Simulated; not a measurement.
## Rocksalt alloy of AgCl and AgBr (30 of 32 Cl sites exchanged), 64 atoms

PAW, plane waves. PBEsol relaxation of volume and atoms (shape held) at the single k point (¼, ¼, ¼) without its symmetry partners; single points on the relaxed atoms at the Γ point alone, onto which points of the small cell's zone fold. Arrangement: quasirandom. No spin–orbit coupling unless named.

Relaxed structure:

```
Br Cl Ag
1.0
    11.32083    0.00000    0.00000
     0.00000   11.32083    0.00000
     0.00000    0.00000   11.32083
Br Cl Ag
30 2 32
Direct
  0.25031 0.99814 0.00055
  0.25036 0.99850 0.49842
  0.25003 0.50095 0.49808
  0.74978 0.99974 0.00048
  0.75060 0.99946 0.49980
  0.74999 0.49908 0.99942
  0.75063 0.49954 0.50077
  0.00153 0.25031 0.99999
  0.00013 0.24937 0.49904
  0.00222 0.74893 0.00088
  0.00092 0.74890 0.49942
  0.49841 0.25056 0.99922
  0.50012 0.24941 0.49975
  0.49851 0.74837 0.00090
  0.49957 0.74936 0.49862
  0.00110 0.99816 0.24990
  0.00064 0.99953 0.74999
  0.00168 0.50050 0.24848
  0.00159 0.49964 0.75145
  0.49941 0.99869 0.25006
  0.50009 0.00000 0.75003
  0.49835 0.50057 0.24883
  0.49897 0.49987 0.75015
  0.25031 0.25055 0.24853
  0.24982 0.25086 0.75007
  0.25038 0.74871 0.75054
  0.74977 0.25015 0.24949
  0.75059 0.24895 0.74982
  0.75011 0.74905 0.24964
  0.74987 0.74975 0.75038
  0.25059 0.50118 0.00125
  0.24994 0.74861 0.24872
  0.00076 0.99967 0.00000
  0.00067 0.99900 0.49996
  0.00539 0.49968 0.00000
  0.00126 0.49900 0.50011
  0.49925 0.99937 0.00020
  0.50050 0.99938 0.50007
  0.49543 0.49948 0.99938
  0.49958 0.49930 0.49943
  0.24994 0.25475 0.99986
  0.25009 0.25052 0.49843
  0.25035 0.74486 0.00443
  0.25033 0.74908 0.49462
  0.74984 0.25013 0.99968
  0.75016 0.24957 0.49952
  0.75065 0.74857 0.00076
  0.75020 0.74943 0.49926
  0.25020 0.99463 0.24868
  0.25039 0.99915 0.75016
  0.24994 0.50418 0.24500
  0.25034 0.50053 0.75480
  0.75040 0.99888 0.25015
  0.75048 0.99918 0.75033
  0.74987 0.50042 0.24952
  0.75021 0.49949 0.75082
  0.00076 0.24930 0.24947
  0.00026 0.24968 0.74947
  0.00498 0.74925 0.25036
  0.00098 0.74965 0.75012
  0.49933 0.24968 0.24944
  0.50018 0.25011 0.74941
  0.49479 0.74972 0.24969
  0.49927 0.75008 0.74978
```

Q: What are the mean bond lengths by pair (pairs within 1.2 times the sum of covalent radii, less contacts 15 % beyond the pair's median; cation–cation pairs of compounds aside; long ionic contacts are cut short by that bound)?

A: Ag–Br 2.834 ± 0.017 Å (standard deviation, 180 bonds); Ag–Cl 2.774 ± 0.010 Å (standard deviation, 12 bonds).

Q: What gap lies between the top filled and the lowest empty level in the single points?

A: HSE06 2.00 eV (26 s on NVIDIA GB200).
